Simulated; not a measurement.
ZrS2 (CdI2 type) was relaxed with r2SCAN+rVV10, strained in 3 ways (changes of length per length), its atoms relaxed again with r2SCAN+rVV10, and run with HSE06. (Simulation; spin polarisation is off.)

Biaxial +1.15 % in x and y, z held. Input:
```yaml
crystal:
  lattice:
    - [3.7166546723, 0.0, 0.0]
    - [-1.8583273361, 3.2187173633, 0.0]
    - [0.0, 0.0, 5.8568562426]
  atoms:
    - { symbol: Zr, position: [0.0, 0.0, 0.0] }
    - { symbol: S, position: [0.3333333333, 0.6666666667, 0.2430682709] }
    - { symbol: S, position: [0.6666666667, 0.3333333333, 0.7569317291] }
kpoints:
  mp_grid: { grid: [6, 6, 4] }
  band_path:
    path:
      - [0.0, 0.0, 0.0]
      - [0.5, 0.0, 0.0]
      - [0.3333333333, 0.3333333333, 0.0]
      - [0.0, 0.0, 0.5]
      - [0.5, 0.0, 0.5]
      - [0.3333333333, 0.3333333333, 0.5]
      - [-0.088542, 0.041667, 0.0]
      - [0.0, 0.5, 0.5]
    npoints: 1
hamiltonian:
  xc: hse06
scf:
  occupations: { method: fixed }
  n_extra_bands: 4
output:
  forces: true
  stress: true
  eigenvalues: true
  write_density: true
  write_potential: true
  elf: true
  volumetric_format: npy
```

Main results, then levels in eV from the Fermi energy at the points of the path (names of the unstrained zone, bands numbered from 0):
```
Crystal: 3 atoms, lattice volume = 70.065 Å³
Basis set: ecut = 420 eV, 1387 PW (Γ)
Symmetry: 12 space group operations
Space group: P-3m1 (ITA 164)
k-points: 24 of 144
Free energy (F): -5996.274758 eV
Fermi energy:    6.293307 eV
--- Forces (eV/Å), atoms counted from 1 ---
  atom   1  Zr      0.00000      0.00000      0.00000
  atom   2  S       0.00000      0.00000    -0.18934
  atom   3  S       0.00000      0.00000      0.18934
--- Stress (GPa, compression-positive) ---
       -1.997519       0.000000       0.000000
        0.000000      -1.997519       0.000000
        0.000000       0.000000       0.351689
  P = ⅓ Tr σ = -1.2144 GPa (-12.144 kbar)
```
```tsv
point	band_8	band_9	band_10	band_11	band_12	band_13	band_14
Γ	-3.277	-0.262	-0.262	0.000	2.329	2.329	3.351
M	-2.853	-2.659	-2.050	-1.558	1.896	4.119	4.346
K	-3.731	-2.323	-2.323	-1.690	2.922	4.053	4.053
A	-3.232	-1.890	-0.406	-0.406	2.288	2.288	3.622
L	-3.024	-2.465	-1.281	-0.915	1.763	4.097	4.363
H	-3.487	-2.276	-1.989	-1.989	3.090	3.806	3.806
(-0.089,0.042,0)	-3.237	-0.664	-0.442	0.011	2.427	2.502	3.406
(0,1/2,1/2)	-3.024	-2.465	-1.281	-0.915	1.763	4.097	4.363
```

The HSE06 gap is indirect, 1.75 eV (k = (-0.089, 0.042, 0) to L), below the direct gap of 2.33 eV at Γ. The mean pressure at these positions is -1.2 GPa, compression counted positive. The stress of a hybrid is loosely converged here.

Q: Uniaxial +3.65 % along z, other directions held gives these blocks instead:
```yaml
crystal:
  lattice:
    - [3.6743990828, 0.0, 0.0]
    - [-1.8371995414, 3.1821229494, 0.0]
    - [0.0, 0.0, 6.0706314955]
  atoms:
    - { symbol: Zr, position: [0.0, 0.0, 0.0] }
    - { symbol: S, position: [0.3333333333, 0.6666666667, 0.2383439508] }
    - { symbol: S, position: [0.6666666667, 0.3333333333, 0.7616560492] }
kpoints:
  mp_grid: { grid: [6, 6, 4] }
  band_path:
    path:
      - [0.0, 0.0, 0.0]
      - [0.5, 0.0, 0.0]
      - [0.3333333333, 0.3333333333, 0.0]
      - [0.0, 0.0, 0.5]
      - [0.5, 0.0, 0.5]
      - [0.3333333333, 0.3333333333, 0.5]
      - [-0.067708, 0.135417, 0.0]
      - [0.0, 0.5, 0.5]
    npoints: 1
output:
  forces: true
  stress: true
  eigenvalues: true
```
What comes out?

A:
```
Crystal: 3 atoms, lattice volume = 70.980 Å³
Basis set: ecut = 420 eV, 1389 PW (Γ)
Symmetry: 12 space group operations
Space group: P-3m1 (ITA 164)
k-points: 24 of 144
Free energy (F): -5996.296359 eV
Fermi energy:    5.886023 eV
--- Forces (eV/Å), atoms counted from 1 ---
  atom   1  Zr      0.00000      0.00000      0.00000
  atom   2  S       0.00000      0.00000    -0.19214
  atom   3  S       0.00000      0.00000      0.19214
--- Stress (GPa, compression-positive) ---
       -0.335212       0.000000       0.000000
        0.000000      -0.335212       0.000000
        0.000000       0.000000      -0.423114
  P = ⅓ Tr σ = -0.3645 GPa (-3.645 kbar)
```
```tsv
point	band_8	band_9	band_10	band_11	band_12	band_13	band_14
Γ	-2.975	-0.014	-0.003	-0.003	2.574	2.574	3.464
M	-2.649	-2.513	-1.778	-1.227	2.037	4.464	4.773
K	-3.567	-2.136	-2.136	-1.589	3.286	4.312	4.312
A	-2.945	-1.655	-0.103	-0.103	2.547	2.547	3.827
L	-2.768	-2.395	-1.027	-0.860	1.868	4.449	4.776
H	-3.333	-2.029	-1.894	-1.894	3.404	4.042	4.042
(-0.068,0.135,0)	-2.891	-0.848	-0.412	0.049	2.785	2.870	3.636
(0,1/2,1/2)	-2.768	-2.395	-1.027	-0.860	1.868	4.449	4.776
```
The HSE06 gap is indirect, 1.82 eV (Γ–K (0.20 of the way from Γ) to L), below the direct gap of 2.58 eV at Γ. The mean stress, -0.4 GPa, is small, and the program warns that its thresholds are loose for a hybrid's stress.

Q: Uniaxial -4.97 % along x, other directions held gives these blocks instead:
```yaml
crystal:
  lattice:
    - [3.4917814484, 0.0, 0.0]
    - [-1.7458907242, 3.1821229494, 0.0]
    - [0.0, 0.0, 5.8568562426]
  atoms:
    - { symbol: Zr, position: [0.0, 0.0, 0.0] }
    - { symbol: S, position: [0.3295121612, 0.6590243224, 0.2530733717] }
    - { symbol: S, position: [0.6704878388, 0.3409756776, 0.7469266283] }
kpoints:
  mp_grid: { grid: [6, 6, 4] }
  band_path:
    path:
      - [0.0, 0.0, 0.0]
      - [0.5, 0.0, 0.0]
      - [0.3333333333, 0.3333333333, 0.0]
      - [0.0, 0.0, 0.5]
      - [0.5, 0.0, 0.5]
      - [0.3333333333, 0.3333333333, 0.5]
      - [0.0, 0.5, 0.5]
    npoints: 1
output:
  forces: true
  stress: true
  eigenvalues: true
```
What comes out?

A:
```
Crystal: 3 atoms, lattice volume = 65.077 Å³
Basis set: ecut = 420 eV, 1277 PW (Γ)
Symmetry: 4 space group operations
Space group: C2/m (ITA 12)
k-points: 47 of 144
Free energy (F): -5996.182220 eV
Fermi energy:    7.343920 eV
--- Forces (eV/Å), atoms counted from 1 ---
  atom   1  Zr      0.00000      0.00000      0.00000
  atom   2  S       0.00000      0.01276    -0.19885
  atom   3  S       0.00000    -0.01276      0.19885
--- Stress (GPa, compression-positive) ---
        8.094811       0.000000       0.000000
        0.000000       1.339194      -0.059476
        0.000000      -0.059476       0.890723
  P = ⅓ Tr σ = 3.4416 GPa (34.416 kbar)
```
```tsv
point	band_8	band_9	band_10	band_11	band_12	band_13	band_14
Γ	-3.000	-0.348	-0.153	0.000	2.081	2.571	2.948
M	-3.169	-3.010	-2.286	-1.641	1.549	4.325	5.128
K	-4.045	-2.750	-2.435	-1.916	3.209	4.006	4.299
A	-2.941	-2.383	-0.503	-0.193	2.045	2.533	3.504
L	-3.294	-2.917	-1.288	-1.052	1.363	4.314	5.083
H	-3.664	-2.628	-2.379	-2.233	3.334	3.598	3.763
(0,1/2,1/2)	-2.923	-2.859	-1.152	-0.889	1.166	4.370	4.801
```
The HSE06 gap is indirect, 1.17 eV (Γ to L), below the direct gap of 2.06 eV at L. With the atoms held, the mean pressure is +3.4 GPa (compression positive). The stress of a hybrid is loosely converged here.

The meshes of the hybrids are coarse, so their gaps aren't converged to the digits shown.

Time and hardware: 3 timed runs behind this (HSE06 single point; inputs of 3 atoms) took 54 to 58 s of wall time each, on 4 threads of Arm Neoverse V1. Launch command: `dft run input.yaml --threads 4 --pin off --max-ram 3686MiB --backend cpu --events-out ev --progress --plain --runs-dir out`. The hosts were shared with other jobs. The program was a development build.
